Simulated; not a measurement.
**YbNi2 in the MgCu2-type structure**

The computed numbers are results of PBE+U (U_eff = 6 eV on Yb 4f), scalar-relativistic (collinear spin) in a plane-wave PAW code at 420 eV, Γ-centred 6×6×6 mesh, 0.05 eV Gaussian smearing. The datasets are the program's generated set soft_2.

```yaml
crystal:
  lattice:
    - [0.00000, 3.59652, 3.59652]
    - [3.59652, 0.00000, 3.59652]
    - [3.59652, 3.59652, 0.00000]
  atoms:
    - { symbol: Yb, position: [0.75000, 0.75000, 0.75000] }
    - { symbol: Yb, position: [0.50000, 0.50000, 0.50000] }
    - { symbol: Ni, position: [0.12500, 0.12500, 0.12500] }
    - { symbol: Ni, position: [0.62500, 0.12500, 0.12500] }
    - { symbol: Ni, position: [0.12500, 0.62500, 0.12500] }
    - { symbol: Ni, position: [0.12500, 0.12500, 0.62500] }
```

The start was a prototype's sites filled with these elements; the Crystallography Open Database holds the compound in this structure.

The geometry is fixed. Moments are started on Ni in several ways. Signs follow the order of those atoms.

The starts:
- parallel, continued from the relaxation
- no spin polarisation
- antiferromagnetic in the cell, signs ++--
- ferrimagnetic in the cell, signs +++-
- small parallel moments

(1) Which start ends lowest, and how far above it lies the solution without spin polarisation?

Answer:

(1) No start ends more than 0.5 meV/atom under the solution without spin polarisation, so no stable magnetic order is resolved.

| start | largest typed moment (μB) | ΔE (meV/atom) | gap on the mesh (eV) | P (GPa) | final spin moments (μB) |
| --- | --- | --- | --- | --- | --- |
| parallel, continued from the relaxation | 0.09* | 0.0 | metal | 0.0 | Ni 0.08 |
| no spin polarisation | 0.00 | 0.1 | metal | 0.0 | none |
| antiferromagnetic in the cell, signs ++-- | 0.80* | 0.1 | metal | 0.0 | none |
| ferrimagnetic in the cell, signs +++- | 0.80* | 0.1 | metal | 0.0 | none |
| small parallel moments | 0.50* | 0.1 | metal | 0.0 | none |

A star marks runs that didn't start from the typed moments alone: they went on from the state of an earlier run.

The moments vanished in: antiferromagnetic in the cell, signs ++--; ferrimagnetic in the cell, signs +++-; small parallel moments.

Only orders that fit these small cells were tried, so the real crystal's order may be another.

Spin–orbit coupling is left out. The run wasn't fully tested for a lower electronic state. Site moments are of spin, integrated over atomic spheres. A U this large suits oxides and halides; in a less ionic compound it may overlocalise the f shell and swell the cell.

Time and hardware: 6 of the runs behind this (inputs of 6 atoms) needed 3.9 to 32 s of wall time each (median 8.3 s), on 4 threads of Arm Neoverse V2. Launch command: `dft run input.yaml --threads 4 --pin off --max-ram 7168MiB --backend cpu --events-out ev --progress --plain --runs-dir out`. The hosts were shared with other jobs. The program was a development build.
